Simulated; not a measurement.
A strain series on a free-standing 2H monolayer of ZrS2 with PBE; the unstrained cell is the r2SCAN minimum. No spin polarisation and no zero-point or thermal motion; the cell was built from a prototype and may be hypothetical.

Input of the unstrained run:
```yaml
crystal:
  lattice:
    - [3.5777757572, 0.0, 0.0]
    - [-1.7888878786, 3.0984446948, 0.0]
    - [0.0, 0.0, 30.9315500032]
  atoms:
    - { symbol: Zr, position: [0.3333333333, 0.6666666667, 0.2909650502] }
    - { symbol: S, position: [0.6666666667, 0.3333333333, 0.3414958677] }
    - { symbol: S, position: [0.6666666667, 0.3333333333, 0.2404342327] }
  periodic: [true, true, false]
kpoints:
  mp_grid: { grid: [12, 12, 1] }
  band_path:
    path:
      - [0.0, 0.0, 0.0]
      - [0.5, 0.0, 0.0]
      - [0.3333333333, 0.3333333333, 0.0]
      - [0.2, 0.2, 0.0]
      - [-0.119792, 0.239583, 0.0]
      - [0.0, 0.380208, 0.0]
    npoints: 1
hamiltonian:
  xc: pbe
scf:
  occupations: { method: fermi_dirac, width: 0.02 }
  n_extra_bands: 4
output:
  forces: true
  stress: true
  eigenvalues: true
  write_density: true
  write_potential: true
  elf: true
  volumetric_format: npy
```

Its main results, and the levels near the gap at the points of the path (eV from the Fermi energy, bands numbered from 0, names kept under strain):
```
Crystal: 3 atoms, lattice volume = 342.893 Å³
Basis set: ecut = 420 eV, 6601 PW (Γ)
Symmetry: 12 space group operations
Space group: P-6m2 (ITA 187)
k-points: 19 of 144 (time reversal used)
Free energy (F): -5992.078964 eV
Fermi energy:    -6.362748 eV
--- Forces (eV/Å), atoms counted from 1 ---
  atom   1  Zr      0.00000      0.00000      0.00000
  atom   2  S       0.00000      0.00000      0.12207
  atom   3  S       0.00000      0.00000    -0.12207
--- 2D stress c σ (N/m, compression-positive) ---
        0.069757       0.000000       0.000000
        0.000000       0.069757       0.000000
        0.000000       0.000000       0.000000
  P = ½ c Tr σ = 0.0698 N/m
```
```tsv
point	band_9	band_10	band_11	band_12	band_13	band_14
Γ	-1.139	-1.139	-0.759	1.971	3.252	3.252
M	-2.368	-1.162	-0.824	0.558	3.500	3.805
K	-2.840	-1.925	-1.031	1.078	2.520	4.633
(0.200,0.200,0)	-2.160	-1.769	-0.610	0.550	3.354	3.637
(-0.120,0.240,0)	-1.816	-1.781	-0.477	1.111	3.184	3.298
(0,0.380,0)	-2.241	-1.277	-0.777	0.487	3.368	3.751
```

Another run changes these blocks:
```yaml
crystal:
  lattice:
    - [3.5241091208, 0.0, 0.0]
    - [-1.7620545604, 3.0519680243, 0.0]
    - [0.0, 0.0, 30.9315500032]
  atoms:
    - { symbol: Zr, position: [0.3333333333, 0.6666666667, 0.2909650502] }
    - { symbol: S, position: [0.6666666667, 0.3333333333, 0.341917379] }
    - { symbol: S, position: [0.6666666667, 0.3333333333, 0.2400127214] }
  periodic: [true, true, false]
kpoints:
  mp_grid: { grid: [12, 12, 1] }
  band_path:
    path:
      - [0.0, 0.0, 0.0]
      - [0.5, 0.0, 0.0]
      - [0.3333333333, 0.3333333333, 0.0]
      - [0.2, 0.2, 0.0]
      - [-0.119792, 0.239583, 0.0]
      - [0.0, 0.375, 0.0]
    npoints: 1
output:
  forces: true
  stress: true
  eigenvalues: true
```

```
Crystal: 3 atoms, lattice volume = 332.683 Å³
Basis set: ecut = 420 eV, 6445 PW (Γ)
Symmetry: 12 space group operations
Space group: P-6m2 (ITA 187)
k-points: 19 of 144 (time reversal used)
Free energy (F): -5992.062149 eV
Fermi energy:    -6.367938 eV
--- Forces (eV/Å), atoms counted from 1 ---
  atom   1  Zr      0.00000      0.00000      0.00000
  atom   2  S       0.00000      0.00000      0.14185
  atom   3  S       0.00000      0.00000    -0.14185
--- 2D stress c σ (N/m, compression-positive) ---
        1.933981       0.000000       0.000000
        0.000000       1.933981       0.000000
        0.000000       0.000000       0.000000
  P = ½ c Tr σ = 1.9340 N/m
```
```tsv
point	band_9	band_10	band_11	band_12	band_13	band_14
Γ	-1.014	-1.014	-0.840	1.940	3.409	3.409
M	-2.312	-1.020	-0.887	0.572	3.740	4.088
K	-2.807	-1.920	-1.097	1.169	2.747	4.722
(0.200,0.200,0)	-2.170	-1.673	-0.629	0.577	3.430	3.863
(-0.120,0.240,0)	-1.767	-1.644	-0.485	1.119	3.262	3.463
(0,3/8,0)	-2.167	-1.141	-0.832	0.490	3.552	3.918
```

Question: Which strain is this, and what did it do?

Answer: In-plane biaxial -1.5 %, atoms relaxed again. PBE: the gap goes from 0.964 to 0.975 eV (+0.011 eV); the edges go from Γ–K (0.36) → Γ–M (0.76) to Γ–K (0.36) → Γ–M (0.75).

Uniaxial +5.0 % along x, other directions held. The input changes in these blocks:
```yaml
crystal:
  lattice:
    - [3.756664545, 0.0, 0.0]
    - [-1.8783322725, 3.0984446948, 0.0]
    - [0.0, 0.0, 30.9315500032]
  atoms:
    - { symbol: Zr, position: [0.3312712035, 0.6625424069, 0.2909650502] }
    - { symbol: S, position: [0.6676977316, 0.3353954632, 0.340809328] }
    - { symbol: S, position: [0.6676977316, 0.3353954632, 0.2411207724] }
  periodic: [true, true, false]
kpoints:
  mp_grid: { grid: [12, 12, 1] }
  band_path:
    path:
      - [0.0, 0.0, 0.0]
      - [0.5, 0.0, 0.0]
      - [0.3333333333, 0.3333333333, 0.0]
      - [0.2, 0.2, 0.0]
      - [-0.114583, 0.234375, 0.0]
      - [0.34375, 0.078125, 0.0]
    npoints: 1
output:
  forces: true
  stress: true
  eigenvalues: true
```

```
Crystal: 3 atoms, lattice volume = 360.038 Å³
Basis set: ecut = 420 eV, 6963 PW (Γ)
Symmetry: 4 space group operations
Space group: Amm2 (ITA 38)
k-points: 43 of 144 (time reversal used)
Free energy (F): -5992.009739 eV
Fermi energy:    -6.347569 eV
--- Forces (eV/Å), atoms counted from 1 ---
  atom   1  Zr      0.00000    -0.01675      0.00000
  atom   2  S       0.00000      0.00839      0.10595
  atom   3  S       0.00000      0.00839    -0.10595
--- 2D stress c σ (N/m, compression-positive) ---
       -3.628708       0.000000       0.000000
        0.000000      -1.490598       0.000000
        0.000000       0.000000       0.000000
  P = ½ c Tr σ = -2.5597 N/m
```
```tsv
point	band_9	band_10	band_11	band_12	band_13	band_14
Γ	-1.408	-1.221	-0.622	1.975	2.951	3.066
M	-2.322	-1.290	-0.743	0.488	3.012	3.432
K	-2.877	-1.936	-0.912	0.931	2.185	4.289
(0.200,0.200,0)	-2.184	-1.907	-0.536	0.496	3.177	3.383
(-0.115,0.234,0)	-2.026	-1.876	-0.425	1.133	2.968	2.969
(0.344,0.078,0)	-2.205	-1.520	-0.668	0.429	3.115	3.444
```

PBE: the gap goes from 0.964 to 0.854 eV (-0.110 eV); the edges go from Γ–K (0.36) → Γ–M (0.76) to (-0.115, 0.234, 0) → (0.344, 0.078, 0).

Another run changes these blocks:
```yaml
crystal:
  lattice:
    - [3.4883313633, 0.0, 0.0]
    - [-1.7441656817, 3.0209835774, 0.0]
    - [0.0, 0.0, 30.9315500032]
  atoms:
    - { symbol: Zr, position: [0.3333333333, 0.6666666667, 0.2909650502] }
    - { symbol: S, position: [0.6666666667, 0.3333333333, 0.3422296412] }
    - { symbol: S, position: [0.6666666667, 0.3333333333, 0.2397004592] }
  periodic: [true, true, false]
kpoints:
  mp_grid: { grid: [12, 12, 1] }
  band_path:
    path:
      - [0.0, 0.0, 0.0]
      - [0.5, 0.0, 0.0]
      - [0.3333333333, 0.3333333333, 0.0]
      - [0.2, 0.2, 0.0]
      - [-0.114583, 0.229167, 0.0]
      - [0.0, 0.375, 0.0]
    npoints: 1
```

```
Crystal: 3 atoms, lattice volume = 325.963 Å³
Basis set: ecut = 420 eV, 6373 PW (Γ)
Symmetry: 12 space group operations
Space group: P-6m2 (ITA 187)
k-points: 19 of 144 (time reversal used)
Free energy (F): -5992.029726 eV
Fermi energy:    -6.366321 eV
--- Forces (eV/Å), atoms counted from 1 ---
  atom   1  Zr      0.00000      0.00000      0.00000
  atom   2  S       0.00000      0.00000      0.14649
  atom   3  S       0.00000      0.00000    -0.14649
--- 2D stress c σ (N/m, compression-positive) ---
        3.276005       0.000000       0.000000
        0.000000       3.276005       0.000000
        0.000000       0.000000       0.000000
  P = ½ c Tr σ = 3.2760 N/m
```
```tsv
point	band_9	band_10	band_11	band_12	band_13	band_14
Γ	-0.923	-0.923	-0.898	1.903	3.514	3.514
M	-2.269	-0.934	-0.922	0.578	3.905	4.273
K	-2.783	-1.920	-1.145	1.227	2.906	4.743
(0.200,0.200,0)	-2.181	-1.609	-0.641	0.594	3.468	4.016
(-0.115,0.229,0)	-1.676	-1.566	-0.485	1.172	3.310	3.552
(0,3/8,0)	-2.120	-1.039	-0.875	0.488	3.683	4.021
```

Question: Which strain is this, and what did it do?

Answer: In-plane biaxial -2.5 %, atoms relaxed again. PBE: the gap goes from 0.964 to 0.973 eV (+0.009 eV); the edges go from Γ–K (0.36) → Γ–M (0.76) to Γ–K (0.34) → Γ–M (0.75).

In-plane biaxial +2.5 %. The input changes in these blocks:
```yaml
crystal:
  lattice:
    - [3.6672201511, 0.0, 0.0]
    - [-1.8336100756, 3.1759058121, 0.0]
    - [0.0, 0.0, 30.9315500032]
  atoms:
    - { symbol: Zr, position: [0.3333333333, 0.6666666667, 0.2909650502] }
    - { symbol: S, position: [0.6666666667, 0.3333333333, 0.3408145615] }
    - { symbol: S, position: [0.6666666667, 0.3333333333, 0.2411155389] }
  periodic: [true, true, false]
kpoints:
  mp_grid: { grid: [12, 12, 1] }
  band_path:
    path:
      - [0.0, 0.0, 0.0]
      - [0.5, 0.0, 0.0]
      - [0.3333333333, 0.3333333333, 0.0]
      - [0.2, 0.2, 0.0]
      - [-0.114583, 0.229167, 0.0]
      - [0.0, 0.385417, 0.0]
    npoints: 1
output:
  forces: true
  stress: true
  eigenvalues: true
```

```
Crystal: 3 atoms, lattice volume = 360.252 Å³
Basis set: ecut = 420 eV, 6979 PW (Γ)
Symmetry: 12 space group operations
Space group: P-6m2 (ITA 187)
k-points: 19 of 144 (time reversal used)
Free energy (F): -5992.028039 eV
Fermi energy:    -6.335691 eV
--- Forces (eV/Å), atoms counted from 1 ---
  atom   1  Zr      0.00000      0.00000      0.00000
  atom   2  S       0.00000      0.00000      0.10548
  atom   3  S       0.00000      0.00000    -0.10548
--- 2D stress c σ (N/m, compression-positive) ---
       -2.612898       0.000000       0.000000
        0.000000      -2.612898       0.000000
        0.000000       0.000000       0.000000
  P = ½ c Tr σ = -2.6129 N/m
```
```tsv
point	band_9	band_10	band_11	band_12	band_13	band_14
Γ	-1.330	-1.330	-0.638	1.975	2.996	2.996
M	-2.453	-1.393	-0.729	0.526	3.121	3.336
K	-2.894	-1.944	-0.931	0.914	2.169	4.281
(0.200,0.200,0)	-2.160	-1.934	-0.572	0.498	3.172	3.290
(-0.115,0.229,0)	-2.016	-1.861	-0.448	1.134	3.008	3.033
(0,0.385,0)	-2.345	-1.502	-0.691	0.469	3.056	3.417
```

PBE: the gap goes from 0.964 to 0.918 eV (-0.046 eV); the edges go from Γ–K (0.36) → Γ–M (0.76) to Γ–K (0.34) → Γ–M (0.77).

For some runs the program warns that the potential is rough where the density is thin, which bears on empty states near the vacuum.

Timing: 5 timed runs behind this (PBE single point; inputs of 3 atoms) needed 4 to 8.3 s of wall time each (median 4.1 s), on 4 threads of Arm Neoverse V1. Launch command: `dft run input.yaml --threads 4 --pin off --max-ram 5529MiB --backend cpu --events-out ev --progress --plain --runs-dir out`. The hosts were shared, so the times are rough. The program was a development build.
